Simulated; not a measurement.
input.yaml

```yaml
crystal:
  lattice:
    - [2.8199927237, 0.0, 0.0]
    - [0.0, 2.8199927237, 0.0]
    - [0.0, 0.0, 2.8199927237]
  atoms:
    - { symbol: Fe, position: [0.0, 0.0, 0.0], spin: -2.213, spin_axis: [0, 0, 1] }
    - { symbol: Fe, position: [0.5, 0.5, 0.5], spin: -2.213, spin_axis: [0, 0, 1] }
hamiltonian:
  xc: revpbe
  pseudopotentials:
    kind: paw_fr
    paw:
      Fe: "pseudopotentials/Fe.paw"
basis:
  ecutwfc: 420
  fft_grid_basis: typed
kpoints:
  mp_grid: { grid: [11, 11, 11], shift: [0, 0, 0] }
magnetization:
  noncollinear: true
  spin_orbit: true
scf:
  occupations: { method: fermi_dirac, width: 0.05 }
```

Output

```
Engine: dft, x86_64-unknown-linux-gnu
Pseudopotentials: kind: paw_fr
Pseudopotential: Fe, paw_fr, valence charge 16, recommended cutoff 420 eV (normal) 
Functional definition: revPBE
  parameter kappa = 1.245
  parameter beta = 0.06672455060314922
  exchange = pbe_x(kappa = kappa, mu = beta*pi^2/3)
  correlation = pbe_c(beta = beta)
Crystal: 2 atoms, lattice volume = 22.426 Å³
Basis set: ecut = 420 eV, 461 PW (Γ)
Bands: 40, of which v1, the nominal top of the filled ones, is band 32 counted from 1 (31 counted from 0)
Symmetry: 16 space group operations + 16 with time reversal
Magnetic group: BNS 139.537 (UNI 1197), of the structure as read, at distance tolerance 2.8e-5 Å
k-points: 126 of 1331 (time reversal used)
Projection manifold: j_resolved (fully-relativistic pseudo-atomic orbitals)
Non-local potential: Fe, projectors of the file, l = 0: 3, l = 1: 4, l = 2: 6, l = 3: 2
PAW form: soft (Blöchl's): semilocal exchange-correlation on the pseudo side does not see the compensation charge
PAW frozen core: Fe, regenerated for the run's functional, and the local potential with it (the file was generated under x = pbe(κ = 0.804, μ = 0.2195149727645171), c = pbe(β = 0.06672455060314922))
PAW one-centre angular grid: Fe, 590 points (default); XC on 64 Gauss nodes
Initial density: superposition of atomic densities (chi_scale 0.1, normalization cell)
Starting moments: Σ|m| = 4.426 μB on 2 of 2 sites
Initial wavefunctions: pseudopotential atomic-orbital guess
Functional: x = revpbe(κ = 1.245, μ = 0.2195149727645171), c = pbe(β = 0.06672455060314922)
iter 1 solved again at ethr=2.30e-3 eV; its pass at ethr=3.10e-3 eV (dr2=7.35e-1 eV) is discarded
SCF iter   1: F=—  HF=-8967.972839 eV  |F-HF|=—  |Δ(HF+E_count)|=         —  Δρ=7.39e-2  dr2=7.52e-1  dr2_m=1.37e-1  ethr=2.30e-3  |M|=4.23e0 ∫|m|=4.25e0 μB  |m|>n=0.0e0 m-floor=0.0e0 τ_xc=0.0e0 mc-row=0.0e0  β_m=1.00  ⟨swp⟩=1.0  Hψ=30568  notcnv=0
SCF iter   2: F=—  HF=-8968.047079 eV  |F-HF|=—  |Δ(HF+E_count)|=   7.42e-2  Δρ=3.41e-2  dr2=1.67e-1  dr2_m=2.77e-2  ethr=2.30e-3  |M|=4.24e0 ∫|m|=4.38e0 μB  |m|>n=0.0e0 m-floor=0.0e0 τ_xc=5.8e-4 mc-row=0.0e0  β_m=1.00  ⟨swp⟩=2.2  Hψ=7961  notcnv=0
SCF iter   3: F=—  HF=-8968.044044 eV  |F-HF|=—  |Δ(HF+E_count)|=   3.03e-3  Δρ=1.21e-2  dr2=6.56e-3  dr2_m=7.53e-3  ethr=5.21e-4  |M|=4.27e0 ∫|m|=4.46e0 μB  |m|>n=0.0e0 m-floor=0.0e0 τ_xc=1.1e-3 mc-row=0.0e0  β_m=1.00  ⟨swp⟩=2.2  Hψ=8550  notcnv=0  defer=111
SCF iter   4: F=—  HF=-8968.085283 eV  |F-HF|=—  |Δ(HF+E_count)|=   4.12e-2  Δρ=3.99e-3  dr2=1.37e-4  dr2_m=8.27e-4  ethr=2.05e-5  |M|=4.29e0 ∫|m|=4.49e0 μB  |m|>n=0.0e0 m-floor=0.0e0 τ_xc=1.6e-3 mc-row=0.0e0  β_m=1.00  ⟨swp⟩=2.4  Hψ=9586  notcnv=0  defer=112
SCF iter   5: F=—  HF=-8968.127804 eV  |F-HF|=—  |Δ(HF+E_count)|=   4.25e-2  Δρ=3.31e-3  dr2=1.26e-3  dr2_m=5.70e-4  ethr=4.27e-7  |M|=4.30e0 ∫|m|=4.51e0 μB  |m|>n=0.0e0 m-floor=0.0e0 τ_xc=1.9e-3 mc-row=0.0e0  β_m=0.30  ⟨swp⟩=2.9  Hψ=10379  notcnv=0  defer=112
Mixer restart at iter 5: flushing history
spin-set hold released at iteration 5 (site moments contracting): the magnetisation degrees of freedom join the quasi-Newton model from the next iteration; the mixer history was flushed
SCF iter   6: F=—  HF=-8968.153536 eV  |F-HF|=—  |Δ(HF+E_count)|=   2.57e-2  Δρ=3.64e-3  dr2=2.61e-4  dr2_m=6.86e-4  ethr=4.27e-7  |M|=4.31e0 ∫|m|=4.52e0 μB  |m|>n=0.0e0 m-floor=0.0e0 τ_xc=2.2e-3 mc-row=0.0e0  β_m=0.65  ⟨swp⟩=2.2  Hψ=9754  notcnv=0  defer=112
SCF iter   7: F=—  HF=-8968.181459 eV  |F-HF|=—  |Δ(HF+E_count)|=   2.79e-2  Δρ=4.76e-3  dr2=3.16e-3  dr2_m=8.29e-4  ethr=4.27e-7  |M|=4.34e0 ∫|m|=4.57e0 μB  |m|>n=0.0e0 m-floor=0.0e0 τ_xc=3.1e-3 mc-row=0.0e0  β_m=0.56  ⟨swp⟩=3.0  Hψ=12807  notcnv=0  defer=112
SCF iter   8: F=—  HF=-8968.180738 eV  |F-HF|=—  |Δ(HF+E_count)|=   7.21e-4  Δρ=1.78e-3  dr2=2.11e-4  dr2_m=1.63e-4  ethr=4.27e-7  |M|=4.33e0 ∫|m|=4.56e0 μB  |m|>n=0.0e0 m-floor=0.0e0 τ_xc=3.1e-3 mc-row=0.0e0  β_m=0.68  ⟨swp⟩=2.4  Hψ=10912  notcnv=0  defer=142
SCF iter   9: F=—  HF=-8968.180825 eV  |F-HF|=—  |Δ(HF+E_count)|=   8.67e-5  Δρ=5.88e-4  dr2=2.04e-7  dr2_m=1.78e-5  ethr=4.27e-7  |M|=4.33e0 ∫|m|=4.57e0 μB  |m|>n=0.0e0 m-floor=0.0e0 τ_xc=3.3e-3 mc-row=0.0e0  β_m=0.84  ⟨swp⟩=2.0  Hψ=7472  notcnv=0  defer=142
SCF iter  10: F=—  HF=-8968.180829 eV  |F-HF|=—  |Δ(HF+E_count)|=   4.39e-6  Δρ=9.90e-5  dr2=1.30e-7  dr2_m=5.04e-7  ethr=3.13e-10  |M|=4.33e0 ∫|m|=4.57e0 μB  |m|>n=0.0e0 m-floor=0.0e0 τ_xc=3.4e-3 mc-row=0.0e0  β_m=0.92  ⟨swp⟩=3.8  Hψ=14219  notcnv=0
SCF iter  11: F=-8968.180830 eV  HF=-8968.180830 eV  |F-HF|=2.64e-9  |Δ(HF+E_count)|=   2.38e-7  Δρ=8.70e-6  dr2=1.38e-9  dr2_m=3.91e-9  ethr=3.13e-10  |M|=4.33e0 ∫|m|=4.57e0 μB  |m|>n=0.0e0 m-floor=0.0e0 τ_xc=3.4e-3 mc-row=0.0e0  ⟨swp⟩=3.0  Hψ=11204  notcnv=0
SCF 1 converged in 11 iterations: F = -8968.180830 eV  dr2 = 1.38e-9
SCF converged after 11 iterations
Magnetization: |M| = 4.3304 μB,  M = (-0.0000, -0.0000, -4.3304) μB
Absolute magnetization: 4.5681 μB (∫|m|, with the PAW one-centre terms)
  site 0: m = (-0.0000, +0.0000, -2.2129) μB, |m| = 2.2129 μB  (R = 1.01 Å)
  site 1: m = (-0.0000, +0.0000, -2.2129) μB, |m| = 2.2129 μB  (R = 1.01 Å)
Free energy (F): -8968.180830 eV
Harris-Foulkes:  -8968.180830 eV  (|F-HF|=2.64e-9)
Internal energy: -8968.164878 eV  (E = F + TS)
E sigma→0 (E₀):  -8968.172854 eV
Entropy (-TS):   -0.015952 eV (-7.976 meV/atom)
Fermi energy:    18.923209 eV
--- Per-component energies (eV) ---
  E_band       = -412.883105
  E_kinetic    = 701.581217
  E_local      = -4094.775562  (includes V_loc(G=0)·N_el)
  E_nonlocal   = 435.365394
  E_hartree    = 1722.910680
  E_xc         = -236.318331
  E_vxc        = -304.029445  (∫ρ·V_xc dr)
  E_paw        = -2739.636403  (= ΣΔE_a)
  E_vpaw       = -596.845041  (= ΣTr[D̂ρ^β])
  E_aug_tail   = 0.001850  (compensation charges beyond the density's cutoff)
  E_ewald      = -4757.225005
  E_core_change = -0.068719  (= ΣΔE_core)
  E_smearing   = -0.015952  (= −TS)
  E_closure    = -0.000000  (closes the sum)
  Σ components = -8968.180830   (vs F -8968.180830, Δ=0.00e0)
```

Time and hardware: a run of the calculation behind this (2 atoms in its input) took 5.3 s of wall time on 4 threads (processor not recorded). The program was a development build.
